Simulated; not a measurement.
Relaxed sheet of SrIBr (a trial structure of the 1T type), cell area A = 18.490 Å²:

```
Sr Br I
1.0
     4.62062    0.00000    0.00000
    -2.31031    4.00158    0.00000
     0.00000    0.00000   32.00000
Sr Br I
1 1 1
Direct
  0.00000 0.00000 0.50381
  0.33333 0.66667 0.55144
  0.66667 0.33333 0.44474
```

Computed with an electronic-structure code, DFT PBE+D3(BJ), scalar-relativistic, plane waves, PAW. Plane waves to 420 eV, a k mesh through Γ of 6×6×1 on the computed 3-atom cell and Gaussian smearing (0.02 eV); no spin polarisation. No periodic images along c.

Under biaxial strain, atoms relaxed, stress positive in compression; ΔE is the free energy at this smearing, of which the stress is the derivative:

| strain (%) | σxx (N/m) | σyy (N/m) | ΔE (meV/cell) | thickness (Å) |
| --- | --- | --- | --- | --- |
| -2 | 0.440 | 0.440 | 10.09 | 3.515 |
| +2 | -0.369 | -0.369 | 8.58 | 3.315 |

Q: Which in-plane elastic constants follow from the stresses?

A: With εxx = εyy = ε the tension along x is (C11 + C12)ε. The central difference gives C11 + C12 = (0.440 − (-0.369))/0.04 = 20.2 N/m and C22 + C12 = 20.2 N/m. The layer modulus for a change of area, (C11 + C22 + 2C12)/4, is 10.1 N/m.

Q: Do the energies agree?

A: The second difference [ΔE(−ε) + ΔE(+ε)]/(A·ε²) = (10.09 + 8.58) meV/(18.490 Å² × 0.0004) × 16.02 N/m per eV/Å² = 40.4 N/m should equal C11 + C22 + 2C12 = 40.4 N/m; they differ by 0.0 %, so the two routes agree. The stress in compression and in tension differ in size because of the third-order constants.

Q: The unstrained thickness between the outer atoms is 3.414 Å. How does it respond?

A: d ln t/dε = (3.315 − 3.515)/(3.414 × 0.04) = -1.46: the sheet thins as it is stretched, as its bonds turn towards the plane.

Q: The gap on the k mesh is 4.253 eV at −2 %, 4.439 eV unstrained and 4.492 eV at +2 %. What is its slope?

A: On the stretched side 26 meV a percent, on the compressed side 93 meV a percent. The slopes differ in sign or size, which suggests that different band extrema set the gap on the two sides.

Wall-clock times with 3 atoms in the input, where recorded: PBE+D3(BJ) cell relaxation, 37 s; PBE+D3(BJ) relaxation (5 runs), 41 to 55 s each. They ran on one thread (processor not recorded). The times give a sense of scale, and aren't a controlled comparison. The program was a development build.
